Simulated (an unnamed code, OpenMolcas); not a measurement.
**Computed against measured: atomisation enthalpy at 298 K**

6 molecules with two or more fluorines; the atomisation enthalpy at 298 K in kJ/mol, computed less measured. Shapes, held fixed at every level: PBE0-D4/def2-TZVP. Thermal terms are harmonic and unscaled (PBE0-D4/def2-TZVP); the spin-orbit lowering of the free atoms is taken from their spectra. Programs: unnamed code, OpenMolcas 26.06. Measured values: Active Thermochemical Tables, CRC Handbook of Chemistry and Physics, NIST-JANAF tables.

Levels: A = B3LYP/6-31G* (Cartesian functions); B = BHLYP-D4/def2-TZVPP; C = PBE0-D4/def2-TZVPP; D = HSE06/STO-3G; E = CCSD/def2-TZVPP.

```
                    molecule  from tabulated heats    A     B    C     D     E
  AsF3 (arsenic trifluoride)                  1326  -19  -103  -10  -224   -83
BClF2 (chlorodifluoroborane)                  1736   -5   -84   +6  +163   -80
         NF3 (SMILES FN(F)F)                   843  +29  -163  +16   +91  -119
     CH2F2 (difluoromethane)                  1763   -6   -92   -3  +130   -78
     CHF3 (trifluoromethane)                  1869   +3  -126   +3   +16   -94
    SiH2F2 (SMILES F[SiH2]F)                  1836  -79   -90  -70   -59   -85
```

Which level does best on this set, which worst, and which err to one side?


| level | kind | mean error | mean absolute error | worst case |
| --- | --- | --- | --- | --- |
| B3LYP/6-31G* (Cartesian functions) | global hybrid | -12.8 | 23.5 | SiH2F2 |
| BHLYP-D4/def2-TZVPP | global hybrid | -109.7 | 109.7 | NF3 |
| PBE0-D4/def2-TZVPP | global hybrid | -9.7 | 18.0 | SiH2F2 |
| HSE06/STO-3G | range-separated hybrid | +19.5 | 113.8 | AsF3 |
| CCSD/def2-TZVPP | coupled cluster or CI | -89.8 | 89.8 | NF3 |

On this set PBE0-D4/def2-TZVPP has the smallest mean absolute error and HSE06/STO-3G the largest. Without AsF3 the largest would be that of BHLYP-D4/def2-TZVPP. B3LYP/6-31G* (Cartesian functions) is too low in 4 of 6; BHLYP-D4/def2-TZVPP is too low in 6 of 6; HSE06/STO-3G is too high in 4 of 6; CCSD/def2-TZVPP is too low in 6 of 6. The heats of NF3 come from older tables and can be uncertain by 10 kJ/mol or more. The tabulated values of AsF3, BClF2, SiH2F2 are in doubt (older tables, estimates, or at odds with other calculations) and kept here. Over the 3 molecules whose values aren't doubted the mean absolute errors are A 12.7; B 127.0; C 7.3; D 79.0; E 97.0. The largest two are near a tie. Rows in very small basis sets show the basis more than the method. Correlated wave functions converge slowly with the basis. CCSD also lacks the triples, which bind further. Relativity is left out for As. Outer-core shells of As are correlated, in sets that cover them unevenly. The set is small.

Timing: wall time, on various Arm Neoverse and Intel Xeon processors (where recorded): PBE0-D4/def2-TZVPP single point in the unnamed code (6 runs, 4 to 5 atoms), 0.45 to 1.2 s each on 2 to 4 threads; BHLYP-D4/def2-TZVPP single point in the unnamed code (6 runs, 4 to 5 atoms), 0.5 to 1.2 s each on 2 to 4 threads; PBE0-D4/def2-TZVP vibrational analysis in the unnamed code (6 runs, 4 to 5 atoms), 4.1 to 21 s each on 2 to 4 threads. Each time covers all that its run computed. Some hosts were shared, and the unnamed code was a development build.
